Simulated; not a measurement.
Level of theory: DFT PBE, scalar-relativistic, plane waves, PAW. Settings: cutoff 420 eV, Γ-centred meshes spaced at most about 0.3 Å⁻¹ (2π included), Gaussian smearing. No spin polarisation.

Temperature and zero-point effects are left out.

Two relaxed structures of Sn3PbS4:

A.

```xyz
8
Lattice="4.1662 -5.8911 0.0000 4.1662 5.8911 0.0000 0.0000 0.0000 4.1656" Properties=species:S:1:pos:R:3 pbc="T T T"
Sn    2.0831    2.9455    0.0000
Sn    0.0000    0.0000    2.0828
Sn    2.0831   -2.9455    0.0000
Pb    4.1662    0.0000    2.0828
S     6.2958    0.0000    0.0000
S     4.1662   -2.9778    2.0828
S     4.1662    2.9778    2.0828
S     2.0365    0.0000    0.0000
```

B.

```xyz
8
Lattice="4.1669 0.0000 0.0000 0.0000 4.1669 0.0000 0.0000 0.0000 11.7845" Properties=species:S:1:pos:R:3 pbc="T T T"
Sn    0.0000    0.0000    8.8620
Sn    2.0835    2.0835    0.0000
Sn    0.0000    0.0000    2.9224
Pb    2.0835    2.0835    5.8922
S     0.0000    0.0000    0.0000
S     2.0835    2.0835    2.8949
S     0.0000    0.0000    5.8922
S     2.0835    2.0835    8.8896
```

Question: Which placement of the atoms is lower in energy, and by how much?

Answer: They are level within the accuracy (under 1 meV/atom apart). The two share one framework of sites and differ in which element sits where. A has Sn and Pb ordered on rock salt sites, space group Cmmm (No. 65), 25.6 Å³/atom and a gap of 0.08 eV on its mesh; B has Sn and Pb ordered on rock salt sites, space group P4/mmm (No. 123), 25.6 Å³/atom and a gap of 0.12 eV. Counting S atoms around Pb and Sn (those within 1.25 times the shortest such distance or 1.15 times the sum of covalent radii, 1.27 where that leaves under three; the shortest distance is added where it exceeds 1.18 times the sum of covalent radii), A has Sn 6 from 2.9 Å, Pb 6 from 3.0 Å and B has Sn 6 from 2.9 Å, Pb 6. Both come from invented guesses. Shaken at random and relaxed again, A falls into a cell with space group Cm (No. 8), 17 meV/atom lower, so it is a saddle point or a shallow minimum. The lowest form computed isn't among them: it has space group Pm (No. 6), 26.1 Å³/atom and lies 29 meV/atom below the best shown. Checks on A: imaginary modes on a 1×1×2 q mesh (to 101i cm⁻¹). Checks on B: imaginary modes on a 2×2×1 q mesh (to 99i cm⁻¹).

Spin–orbit coupling, which can matter for Pb, is left out. Kohn–Sham gaps at this level usually fall short of measured ones. The missing spin–orbit coupling can work the other way here. Cells without such a test can be saddle points.
